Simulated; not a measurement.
Structures of Na2Be: which is lowest?

Plane-wave DFT with scalar-relativistic PAW potentials, cutoff 420 eV, Γ-centred meshes chosen by cell and gap, Gaussian smearing with energies taken to zero width. Every cell was relaxed (cell and atoms) in a run of its own, within the symmetry of its start. Functional: PBE.

Relaxed structures (starts from databases or built by putting these elements on another compound's sites):
A. P6/mmm, 3 atoms in the computed cell, a = 5.209 Å, c = 2.723 Å; sites (symmetry × multiplicity) Na -6m2 × 2, Be 6/mmm × 1; start: built
B. I4/mmm, 3 atoms in the computed cell, a = 4.961 Å, c = 7.006 Å; sites (symmetry × multiplicity) Na -4m2 × 4, Be 4/mmm × 2; start: built

**Question.** Rank them by energy. Could pressure change the order?

**Answer.**
```tsv
structure	group	E − E(lowest) (meV/atom)	V (Å³/atom)	gap on mesh (eV)
A	P6/mmm	0.0	21.33	0.00
B	I4/mmm	104	28.73	0.00
```

A is lowest, 104 meV/atom under B. The lowest is also the densest of these, so pressure wouldn't bring one of the others in at first order. Other structures may lie lower than all of these, and vibrations aren't counted.

Of two timed runs behind this (PBE cell relaxation; inputs of 3 atoms), the shorter took 58 s of wall time and the longer 62 s, on one thread of Arm Neoverse V1. Launch command: `dft run input.yaml --threads 1 --pin off --max-ram 2560MiB --backend cpu --events-out ev --progress --plain --runs-dir out`. The hosts were shared with other jobs. The program was a development build.
